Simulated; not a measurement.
## Stability checks on a candidate for NiPt

It was reached by relaxing an invented guess, and it needn't be the stable form of this composition.

All numbers below come from an electronic-structure code, DFT PBE, scalar-relativistic, plane waves, PAW. The final run on the 2-atom cell used 420 eV, a Γ-centred 20×20×16 mesh, 0.10 eV smearing and collinear spin.

```
Ni Pt
1.0
     2.72028    0.00000    0.00000
     0.00000    2.72028    0.00000
     0.00000    0.00000    3.62617
Ni Pt
1 1
Cartesian
  0.0000 0.0000 0.0000
  1.3601 1.3601 1.8131
```

Energies over the elements count from the elements' standard structures at the same level, with no fitted energy shifts.

Q: These tests were run: energy against the elements; phonons at Γ. What do they show?

A:

| test | result |
| --- | --- |
| energy against the elements | −0.09 eV/atom |
| phonons at Γ | lowest optical mode 172 cm⁻¹ |

It fails none of these tests. Whether a mixture of other phases lies lower isn't tested here. Phonons away from Γ weren't computed.

These runs have no spin–orbit coupling, which can matter for Pt. The magnetic state reached may not be the lowest. The run for the phonons used a 20×20×16 k mesh and Gaussian smearing of 0.20 eV. The cell carries site moments Ni 0.8; Pt 0.4 μB.

Wall times, where recorded: PBE single point (2 atoms), 4.2 s; PBE cell relaxation (2 runs, 2 atoms), 15 s to 2.4 min each; PBE phonon run, 9.9 min. They ran on one thread of Intel Xeon Gold 6455B (Sapphire Rapids). This isn't a like-for-like benchmark. The hosts were shared, and the program was a development build.
